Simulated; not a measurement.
# Which arrangement of a defect in cubic perovskite CaTiO3 is lowest?

Calculated with an electronic-structure code (density functional theory, PAW, plane waves); no spin–orbit coupling unless a column names it. Supercell Ca8ZrTi7O24, charge 0, a = 7.683 Å, b = 7.683 Å, c = 7.683 Å, α = 90.00°, β = 90.00°, γ = 90.00°, the single k point (¼, ¼, ¼) without its symmetry partners. All starts hold the same atoms, so total energies compare directly. Each was relaxed with PBEsol in a fixed cell; other functionals are single points on PBEsol atoms.

Starts (places in fractions of the cell):
- start 1: Zr started on a Ti site at (0.250, 0.250, 0.250)
- start 2: Zr started on a Ca site and Ca started on a Ti site, 3.33 Å apart on the ideal sites at (0.500, 0.500, 0.500; 0.250, 0.250, 0.250)

Task: Which start is likely to end lowest, and by about how much?

Result: PBEsol: start 1, by 1.99 eV over the next; r²SCAN: start 1, by 2.19 eV over the next; HSE06: start 1, by 2.21 eV over the next.

```csv
start,PBEsol energy above the lowest (eV),r²SCAN energy above the lowest (eV),HSE06 energy above the lowest (eV),"moment (μB; PBEsol, HSE06)",nearest atoms at the end (Å)
start 1,0.00,0.00,0.00,0 (no spin),"O 2.05, O 2.06, O 2.06, O 2.06"
start 2,1.99,2.19,2.21,0 (no spin),"O 2.05, O 2.08, O 2.14, O 2.16"
```

The functionals agree on the lowest. By HSE06 the Boltzmann weight of the second against the lowest is about 7e-12 at 1000 K, before site counts and vibrations.

Nearest atoms count from the first placed atom, else from the first vacant site. Each end is a point of small forces, not tested as a minimum, and a lower structure may exist that no start reached. The ideal cubic host may itself distort, and open points of one kind can be equal by symmetry.

Wall time of the runs with 40 atoms in the input: r2SCAN single point (2 runs), 6.7 to 14 s each; PBEsol relaxation (2 runs), 22 to 65 s each; HSE06 single point (2 runs), 36 s to 1.8 min each. They ran on 8 threads of AMD EPYC 7R43 or Intel Xeon 6975P-C. Launch command: `dft run in.yaml --threads 8 --pin off --max-ram 13300MiB --runs-dir r --events-out ev --progress --plain`. The times give a sense of scale, and aren't a controlled comparison. The machines were shared with other jobs. The program was a development build.
